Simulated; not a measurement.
# Structure search: one SiP2 candidate

Computed with an electronic-structure code, DFT PBE, scalar-relativistic, plane waves, PAW. Cutoff 420 eV, Gaussian smearing, Γ-centred meshes. Cell and atoms relax first on a coarse mesh, the cell is then made exact in the group found at 0.06 to 0.08 Å, and last on a converged mesh; the steps can't lower the symmetry of their start. No spin polarisation.

A trial structure of SiP2 was built thus: species swapped into a database cell of P2Ru (Pnnm, No. 58), with Si on the Ru sites. Its size is a rough estimate.

```yaml
crystal:
  lattice:
    - [5.17452, 0.00000, 0.00000]
    - [0.00000, 5.95784, 0.00000]
    - [0.00000, 0.00000, 2.90323]
  atoms:
    - { symbol: Si, position: [0.00000, 0.00000, 0.00000] }
    - { symbol: Si, position: [0.50000, 0.50000, 0.50000] }
    - { symbol: P, position: [0.16170, 0.37270, 0.00000] }
    - { symbol: P, position: [0.83830, 0.62730, 0.00000] }
    - { symbol: P, position: [0.66170, 0.12730, 0.50000] }
    - { symbol: P, position: [0.33830, 0.87270, 0.50000] }
```

Formation energies are uncorrected and refer to the elements' standard structures at the same level. The references include black phosphorus.

Problem. Where does the relaxation end?

Solution. The symmetry stays Pnnm (No. 58). The end has the marcasite type. The volume per atom grows by 8.8 %, from 14.9 to 16.2 Å³. The shortest distance goes from 2.26 Å (P–P) to 2.17 Å (P–P). Conventional cell: a = 4.732 Å, b = 5.805 Å, c = 3.546 Å. Si is surrounded by 6 P at 2.41–2.42 Å; around P lie 1 P at 2.17 Å and 3 Si at 2.41–2.42 Å.

Space group Pnnm (No. 58). a = 4.732 Å, b = 5.805 Å, c = 3.546 Å, α = 90.00°, β = 90.00°, γ = 90.00°
```tsv
atom	site	symmetry	x	y	z
Si	2a	..2/m	0.0000	0.0000	0.0000
P	4g	..m	0.1846	0.3891	0.0000
```

Problem. Give its energy and gap.

Solution. The formation energy is −0.11 eV/atom and the gap on the 8×6×10 mesh of the 6-atom cell is 0 eV (a metal).

The last run used Gaussian smearing of 0.10 eV. The reference form of P is held partly by dispersion forces, which this level lacks. Symmetry constrained the relaxation, so the result can be a saddle point. Another cell of the same search, in Pa-3, lies 32 meV/atom lower, so this cell isn't the stable form at this level.

Time and hardware: 3 of the runs behind this (PBE cell relaxation; inputs of 6 to 12 atoms) needed 42 s to 2.4 min of wall time each, on one thread of Intel Xeon at 2.5 GHz (Skylake/Cascade Lake). Launch command: `dft run input.yaml --threads 1 --pin off --max-ram 2560MiB --backend cpu --events-out ev --progress --plain --runs-dir out`. The hosts were shared, so the times are rough. The program was a development build.
